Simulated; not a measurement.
GeSe₂ (CdI2 type) was relaxed with 3 functionals, cell and atoms free, the symmetry of the start kept (meshes: PBE-D3(BJ) 12×12×4, r2SCAN+rVV10 12×12×4, PBE-D4 12×12×4). All values are calculated for a non-magnetic cell, which may be hypothetical.

The PBE-D3(BJ) result:
```cif
data_structure
_symmetry_space_group_name_H-M 'P 1'
_symmetry_Int_Tables_number 1
_cell_length_a 3.6127
_cell_length_b 3.6127
_cell_length_c 5.8700
_cell_angle_alpha 90.000
_cell_angle_beta 90.000
_cell_angle_gamma 120.000
_cell_volume 66.35
loop_
_atom_site_label
_atom_site_type_symbol
_atom_site_fract_x
_atom_site_fract_y
_atom_site_fract_z
_atom_site_occupancy
Ge1 Ge 0.00000 0.00000 0.00000 1
Se1 Se 0.33333 0.66667 0.25680 1
Se2 Se 0.66667 0.33333 0.74320 1
```

It is trigonal, P-3m1 (No. 164); a = 3.613 Å, c = 5.870 Å in the conventional setting, 22.12 Å³ an atom. Ge has 6 Se at 2.57 Å; Se has 3 Ge at 2.57 Å.

(1) What lattice does PBE-D4 give?

(2) What lattice does r2SCAN+rVV10 give?

The cell is metallic with PBE-D3(BJ), PBE-D4, and these meshes limit the relaxed cells of a metal.

Results:

(1) a = 3.613 Å, c = 5.870 Å; the volume differs by 0.0 % from PBE-D3(BJ)'s. Ge has 6 Se at 2.57 Å; Se has 3 Ge at 2.57 Å.

(2) a = 3.598 Å, c = 6.146 Å; the volume differs by +3.9 % from PBE-D3(BJ)'s. Around Ge lie 6 Se at 2.56 Å; around Se lie 3 Ge at 2.56 Å.

Wall time of the runs with 3 atoms in the input: PBE band structure, 9.4 s; PBE-D4 relaxation, 14 s; PBE-D3(BJ) relaxation, 49 s; r2SCAN+rVV10 relaxation, 2.1 min. They ran on 2 threads of Arm Neoverse N1. The times give a sense of scale, and aren't a controlled comparison. The hosts were shared, so the times are rough. The program was a development build.
